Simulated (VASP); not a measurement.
# Cu2Te in VASP: relaxing the cell with several functionals

Aim: the equilibrium cell of Cu2Te (antifluorite) with PBEsol and LDA. The results are then set beside those of the unnamed code from the same starts. This is a trial cell built on a prototype, not taken from a measured structure, and it needn't be the compound's ground state.

The runs shown are made with VASP 6.6.1. PAW datasets, plane waves, zero pressure. The calculation is spin-unpolarised, and the structure need not be a phase that has been made.

## Step 1: The structure to begin with

The cell comes from an earlier relaxation with PBE in another program.

Space group Fm-3m (No. 225), cubic; conventional cell a = 6.176 Å, 19.63 Å³ an atom. Te has 8 Cu at 2.67 Å; Cu has 4 Te at 2.67 Å.

Coordinates:

```cif
data_structure
_symmetry_space_group_name_H-M 'Fm-3m'
_symmetry_Int_Tables_number 225
_cell_length_a 6.1759
_cell_length_b 6.1759
_cell_length_c 6.1759
_cell_angle_alpha 90.000
_cell_angle_beta 90.000
_cell_angle_gamma 90.000
_cell_volume 235.55
loop_
_atom_site_label
_atom_site_type_symbol
_atom_site_symmetry_multiplicity
_atom_site_Wyckoff_symbol
_atom_site_fract_x
_atom_site_fract_y
_atom_site_fract_z
_atom_site_occupancy
Te1 Te 4 a 0.00000 0.00000 0.00000 1
Cu1 Cu 8 c 0.25000 0.75000 0.75000 1
```

## Step 2: PBEsol: cell and atoms

INCAR reads:

```
ENCUT = 600.000000
SIGMA = 0.020000
EDIFF = 1.00e-07
EDIFFG = -5.00e-03
GGA = PS
PREC = Accurate
IBRION = 2
ISIF = 3
ISMEAR = -1
NBANDS = 21
NELM = 120
NSW = 40
LASPH = .TRUE.
LCHARG = .FALSE.
LWAVE = .FALSE.
LREAL = .FALSE.
```

KPOINTS reads:

```
KPOINTS created by Atomic Simulation Environment
0
Gamma
6 6 6
0 0 0
```

POSCAR reads:

```
Te Cu
 1.0000000000000000
    -0.0000000000000000    3.0879294319803661    3.0879294319803661
     3.0879294319803661    0.0000000000000000    3.0879294319803661
     3.0879294319803661    3.0879294319803661    0.0000000000000000
 Te  Cu
   1   2
Cartesian
 -0.0000000000000000  0.0000000000000000 -0.0000000000000000
  1.5439647159901830  1.5439647159901830  1.5439647159901830
  4.6318941479705495  4.6318941479705495  4.6318941479705495
```

Potentials: the recommended PBE PAW datasets, 28 valence electrons in the neutral cell.

Run with:

```
$ mpirun -np 1 vasp_std
```

The first run moved the cell so far that it was started again from its end, on a fresh basis. The second run's POSCAR:

```
Te Cu
 1.0000000000000000
     0.0000000000000000    3.0309317560561606    3.0309317560561606
     3.0309317560561606   -0.0000000000000000    3.0309317560561606
     3.0309317560561606    3.0309317560561606    0.0000000000000000
 Te  Cu
   1   2
Cartesian
  0.0000000000000000  0.0000000000000000  0.0000000000000000
  1.5154658780280803  1.5154658780280803  1.5154658780280803
  4.5463976340842409  4.5463976340842409  4.5463976340842409
```

The files below are the second run's.

Printed to the terminal (iteration lines stand in OSZICAR):

```text
POSCAR found type information on POSCAR TeCu
 POSCAR found :  2 types and       3 ions
 -----------------------------------------------------------------------------
|                                                                             |
|                                                                             |
|     You enforced a specific xc type in the INCAR file but a different       |
|     I HOPE YOU KNOW WHAT YOU ARE DOING!                                     |
|                                                                             |
 -----------------------------------------------------------------------------

 LDA part: xc-table for (Slater+PW92), standard interpolation
 POSCAR, INCAR and KPOINTS ok, starting setup
 FFT: planning ... GRIDC
 FFT: planning ... GRID_SOFT
 FFT: planning ... GRID
 WAVECAR not read
 WARNING: random wavefunctions but no delay for mixing, default for NELMDL
 entering main loop
 curvature:   0.00 expect dE= 0.000E+00 dE for cont linesearch  0.000E+00
 search vector abs. value=  0.221E-04
 bond charge predicted
 bond charge predicted
 curvature:  -0.18 expect dE=-0.319E-05 dE for cont linesearch -0.319E-05
 ZBRENT: interpolating
 opt :   0.1961  next Energy=   -11.708229 (dE= 0.247E-05)
 bond charge predicted
 curvature:  -0.10 expect dE=-0.504E-06 dE for cont linesearch -0.504E-06
 search vector abs. value=  0.514E-05
 reached required accuracy - stopping structural energy minimisation
```

OSZICAR:

```text
N       E                     dE             d eps       ncg     rms          rms(c)
DAV:   1     0.191113603117E+03    0.19111E+03   -0.13252E+04   672   0.196E+03
DAV:   2    -0.314512026964E+00   -0.19143E+03   -0.18304E+03   672   0.324E+02
DAV:   3    -0.126296277383E+02   -0.12315E+02   -0.11500E+02   805   0.106E+02
DAV:   4    -0.130196036179E+02   -0.38998E+00   -0.38869E+00   890   0.168E+01
DAV:   5    -0.130363978953E+02   -0.16794E-01   -0.16793E-01   930   0.315E+00    0.135E+01
DAV:   6    -0.129863844149E+02    0.50013E-01   -0.21720E+01   791   0.108E+02    0.786E+00
DAV:   7    -0.117134157190E+02    0.12730E+01   -0.51463E+00   775   0.613E+01    0.256E+00
DAV:   8    -0.117206434157E+02   -0.72277E-02   -0.28843E-01  1050   0.871E+00    0.117E+00
DAV:   9    -0.117082310658E+02    0.12412E-01   -0.47186E-02   890   0.523E+00    0.275E-01
DAV:  10    -0.117084875426E+02   -0.25648E-03   -0.28497E-03  1059   0.114E+00    0.205E-01
DAV:  11    -0.117082531438E+02    0.23440E-03   -0.18931E-03   819   0.111E+00    0.386E-02
DAV:  12    -0.117082325933E+02    0.20551E-04   -0.16506E-04  1078   0.273E-01    0.151E-02
DAV:  13    -0.117082318279E+02    0.76535E-06   -0.84779E-06  1088   0.419E-02    0.411E-03
DAV:  14    -0.117082318020E+02    0.25989E-07   -0.66895E-07   986   0.104E-02
   1 F= -.11708232E+02 E0= -.11707902E+02  d E =-.117082E+02
       N       E                     dE             d eps       ncg     rms          rms(c)
DAV:   1    -0.117087689804E+02   -0.53715E-03   -0.80731E-03   762   0.193E+00    0.195E-01
DAV:   2    -0.117084910283E+02    0.27795E-03   -0.55641E-03   752   0.188E+00    0.938E-02
DAV:   3    -0.117082277688E+02    0.26326E-03   -0.11959E-03   752   0.907E-01    0.312E-02
DAV:   4    -0.117082120492E+02    0.15720E-04   -0.28249E-05   914   0.505E-02    0.980E-03
DAV:   5    -0.117082109049E+02    0.11444E-05   -0.18582E-06  1063   0.323E-02    0.408E-03
DAV:   6    -0.117082106049E+02    0.29991E-06   -0.29852E-07   739   0.580E-03    0.689E-04
DAV:   7    -0.117082105919E+02    0.13054E-07   -0.14970E-07   509   0.314E-03
   2 F= -.11708211E+02 E0= -.11707879E+02  d E =0.212101E-04
       N       E                     dE             d eps       ncg     rms          rms(c)
DAV:   1    -0.117084512360E+02   -0.24063E-03   -0.32356E-03   757   0.123E+00    0.123E-01
DAV:   2    -0.117083374656E+02    0.11377E-03   -0.21966E-03   752   0.118E+00    0.589E-02
DAV:   3    -0.117082348907E+02    0.10257E-03   -0.47331E-04   747   0.569E-01    0.199E-02
DAV:   4    -0.117082283476E+02    0.65432E-05   -0.10557E-05   931   0.333E-02    0.667E-03
DAV:   5    -0.117082277129E+02    0.63468E-06   -0.70664E-07  1003   0.202E-02    0.247E-03
DAV:   6    -0.117082276063E+02    0.10660E-06   -0.94825E-08   430   0.362E-03    0.362E-04
DAV:   7    -0.117082276317E+02   -0.25410E-07   -0.68086E-08   351   0.263E-03
   3 F= -.11708228E+02 E0= -.11707897E+02  d E =0.417028E-05
       N       E                     dE             d eps       ncg     rms          rms(c)
DAV:   1    -0.117082471496E+02   -0.19543E-04   -0.24412E-04   757   0.338E-01    0.336E-02
DAV:   2    -0.117082382970E+02    0.88526E-05   -0.16504E-04   752   0.324E-01    0.162E-02
DAV:   3    -0.117082307276E+02    0.75694E-05   -0.35459E-05   747   0.156E-01    0.545E-03
DAV:   4    -0.117082302138E+02    0.51378E-06   -0.83010E-07   912   0.902E-03    0.178E-03
DAV:   5    -0.117082301591E+02    0.54690E-07   -0.38297E-08   351   0.553E-03
   4 F= -.11708230E+02 E0= -.11707900E+02  d E =0.164285E-05
```

From OUTCAR:

```text
k-points           NKPTS =     16   k-points in BZ     NKDIM =     16   number of bands    NBANDS=     21

   NELECT =      28.0000    total number of electrons

   dimension x,y,z NGX =    36 NGY =   36 NGZ =   36
   dimension x,y,z NGXF=    72 NGYF=   72 NGZF=   72

  energy-cutoff  :      600.00
  volume of cell :       55.68
      direct lattice vectors                 reciprocal lattice vectors
    -0.000000000  3.030727062  3.030727062    -0.164976915  0.164976915  0.164976915
     3.030727062 -0.000000000  3.030727062     0.164976915 -0.164976915  0.164976915
     3.030727062  3.030727062 -0.000000000     0.164976915  0.164976915 -0.164976915

 k-points in reciprocal lattice and weights: KPOINTS created by Atomic Simulation Env
   0.00000000  0.00000000  0.00000000       0.005
   0.16666667  0.00000000  0.00000000       0.037
   0.33333333  0.00000000  0.00000000       0.037
   0.50000000  0.00000000  0.00000000       0.019
   0.16666667  0.16666667  0.00000000       0.028
   0.33333333  0.16666667  0.00000000       0.111
   0.50000000  0.16666667  0.00000000       0.111
  -0.33333333  0.16666667  0.00000000       0.111
[... 8 more k-points ...]

 E-fermi :   7.7259

 k-point     1 :       0.0000    0.0000    0.0000
  band No.  band energies     occupation
      1      -6.2443      2.00000
      2       2.4867      2.00000
      3       2.4867      2.00000
      4       2.4867      2.00000
      5       3.7427      2.00000
      6       3.7427      2.00000
      7       4.7169      2.00000
      8       4.7169      2.00000
      9       4.7169      2.00000
     10       5.0540      2.00000
     11       5.0540      2.00000
     12       7.6089      1.99424
     13       7.7835      0.10587
     14       7.7835      0.10587
     15       7.7835      0.10587
     16       9.8493      0.00000
     17       9.8493      0.00000
     18       9.8493      0.00000
     19      12.0893      0.00000
     20      15.3171      0.00000
     21      15.3171      0.00000

 k-point     2 :       0.1667    0.0000    0.0000
  band No.  band energies     occupation
      1      -6.0350      2.00000
      2       2.0274      2.00000
      3       2.5310      2.00000
      4       2.5310      2.00000
      5       3.8064      2.00000
      6       3.8064      2.00000
      7       4.6181      2.00000
      8       4.6569      2.00000
      9       4.6569      2.00000
     10       4.9271      2.00000
     11       4.9271      2.00000
     12       6.0178      2.00000
     13       7.3866      2.00000
     14       7.3866      2.00000
     15       8.1955      0.00000
     16      10.4967      0.00000
     17      10.4967      0.00000
     18      10.5698      0.00000
     19      13.4423      0.00000
     20      14.3144      0.00000
     21      14.3144      0.00000

 k-point     3 :       0.3333    0.0000    0.0000
  band No.  band energies     occupation
      1      -5.5374      2.00000
      2       0.9563      2.00000
      3       2.6240      2.00000
      4       2.6240      2.00000
      5       3.9973      2.00000
      6       3.9973      2.00000
      7       4.4119      2.00000
      8       4.4931      2.00000
      9       4.4931      2.00000
     10       4.6425      2.00000
     11       4.6425      2.00000
     12       4.8721      2.00000
     13       6.9730      2.00000
     14       6.9730      2.00000
     15       7.8448      0.00522
     16      10.9430      0.00000
     17      10.9430      0.00000
     18      12.8926      0.00000
     19      13.2265      0.00000
     20      14.8622      0.00000
     21      14.8622      0.00000

[... the tables of k-points 4 to 16 left out ...]

  Total        0.0103236      0.0103236      0.0103236      0.0000000      0.0000000      0.0000000
  in kB        0.2970800      0.2970800      0.2970800      0.0000000      0.0000000      0.0000000
  external PRESSURE =       0.2970800 kB  Pullay stress =       0.0000000 kB

 POSITION                                       TOTAL-FORCE (eV/Angst)
 -----------------------------------------------------------------------------------
      0.00000      0.00000      0.00000        -0.000000      0.000000      0.000000
      1.51536      1.51536      1.51536         0.000000      0.000000      0.000000
      4.54609      4.54609      4.54609        -0.000000     -0.000000     -0.000000
 -----------------------------------------------------------------------------------
    total drift:                                0.000000      0.000000      0.000000

  FREE ENERGIE OF THE ION-ELECTRON SYSTEM (eV)
  ---------------------------------------------------
  free  energy   TOTEN  =       -11.7082301591 eV

  energy  without entropy=      -11.7075693612  energy(sigma->0) =      -11.70789976
```

CONTCAR

```
Te Cu
   1.00000000000000
    -0.0000000000000000    3.0307270622814566    3.0307270622814566
     3.0307270622814566   -0.0000000000000000    3.0307270622814566
     3.0307270622814566    3.0307270622814566   -0.0000000000000000
  Te              Cu
     1     2
Direct
     0.0000000000000000    0.0000000000000000    0.0000000000000000
     0.2500000000000000    0.2500000000000000    0.2500000000000000
     0.7500000000000000    0.7500000000000000    0.7500000000000000

  0.00000000E+00  0.00000000E+00  0.00000000E+00
  0.00000000E+00  0.00000000E+00  0.00000000E+00
  0.00000000E+00  0.00000000E+00  0.00000000E+00
```

Hardware: 1 MPI rank of Intel Xeon Platinum 8488C, shared host.

Ionic steps:

```
step  energy change (meV/atom)  largest force (eV/Å)  pressure (GPa)  volume (Å³/atom)
   1                       0.0                0.0000           -0.06            18.563
   2                       0.0                0.0000            0.11            18.543
   3                       0.0                0.0000            0.05            18.555
   4                       0.0                0.0000            0.03            18.559
```

|  | before | after | change |
| --- | --- | --- | --- |
| a (Å) | 6.176 | 6.061 | -1.85 % |
| volume (Å³/atom) | 19.630 | 18.559 | -5.46 % |
| shortest distance (Å) | 2.674 | 2.625 | -1.85 % |
| space group | Fm-3m | Fm-3m | same |

[end of part 1 of 2]

Wall time of the runs with 3 atoms in the input: LDA relaxation, 32 s; PBEsol relaxation, 74 s. They ran on one MPI rank of Intel Xeon Platinum 8488C. Each time covers all that its run computed. The machines were shared, so the times are rough.
